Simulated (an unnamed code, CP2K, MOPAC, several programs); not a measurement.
Energy against volume for In2SbAs as one 4-atom ordering (R3m) on the zincblende lattice, at fixed shape and fractional coordinates, computed by several methods (PBE and r2SCAN, where shown, with plane waves in the unnamed code); the cell shown is that of r2SCAN. With free coordinates or axes held, a curve is too stiff, and on another method's shape its minimum isn't the method's own volume. It is trigonal, R3m (No. 160); conventional cell a = 4.482 Å, c = 21.959 Å, 31.84 Å³ an atom. Around As lie 4 In at 2.65–2.71 Å; around Sb lie 4 In at 2.79–2.84 Å; around In lie 3 As at 2.71 Å and 1 Sb at 2.84 Å; around In lie 1 As at 2.65 Å and 3 Sb at 2.79 Å. Computed, not measured; no magnetism was allowed, and whether the structure is a known phase isn't checked. Energies count from each curve's lowest point; fits are third-order Birch-Murnaghan.

```
As Sb In
1.0
     2.24124    1.29398    7.31968
    -2.24124    1.29398    7.31968
     0.00000   -2.58796    7.31968
As Sb In
1 1 2
Direct
  0.99964 0.99964 0.99964
  0.50053 0.50053 0.50053
  0.62972 0.62972 0.62972
  0.12012 0.12012 0.12012
```

light PBE (260 eV, its own mesh), on the shape of the cell shown:

| V (Å³/atom) | E (meV/atom) |
| --- | --- |
| 29.294 | 87.86 |
| 30.568 | 47.94 |
| 31.842 | 25.94 |
| 33.115 | 0.00 |
| 34.389 | 27.11 |
| 35.663 | 17.48 |

The points scatter about a smooth fit, as a low cutoff and a light mesh can make them, so no fit is quoted.

PM7 (MOPAC), on the shape of the cell shown, as a cluster of 108 atoms at the zone centre:

| V (Å³/atom) | E (meV/atom) |
| --- | --- |
| 28.021 | 0.00 |
| 29.931 | 5.29 |
| 31.842 | 70.98 |
| 33.752 | 182.68 |
| 35.663 | 324.10 |

The lowest point is an end point, so the minimum isn't bracketed.

PBE/SZV (CP2K), on the shape of the cell shown:

| V (Å³/atom) | E (meV/atom) |
| --- | --- |
| 28.021 | 210.91 |
| 29.931 | 86.77 |
| 31.842 | 21.97 |
| 33.752 | 0.00 |
| 35.663 | 9.01 |

V₀ = 34.06 Å³ an atom and B₀ = 44 GPa.

PBE, on the shape of its own relaxed cell:
```csv
V (Å³/atom),E (meV/atom)
31.060,17.29
32.052,4.04
33.043,0.00
34.034,3.71
35.026,13.89
```
V₀ = 33.04 Å³ an atom and B₀ = 42 GPa.

**Question.** r2SCAN, on the shape of its own relaxed cell, gives
```tsv
V (Å³/atom)	E (meV/atom)
29.931	19.92
30.887	4.68
31.842	0.00
32.797	4.22
33.752	15.92
```
What equilibrium volume and bulk modulus follow?

**Answer.** V₀ = 31.84 Å³ an atom and B₀ = 50 GPa.

Wall time of the runs, where recorded: PBE single point in the unnamed code (11 runs, 4 atoms), 1.5 to 8.3 s each on 2 threads; r2SCAN single point in the unnamed code (5 runs, 4 atoms), 14 to 15 s each on 2 threads. They ran on Arm Neoverse V1. The hosts were shared, so the times are rough. The unnamed code was a development build.
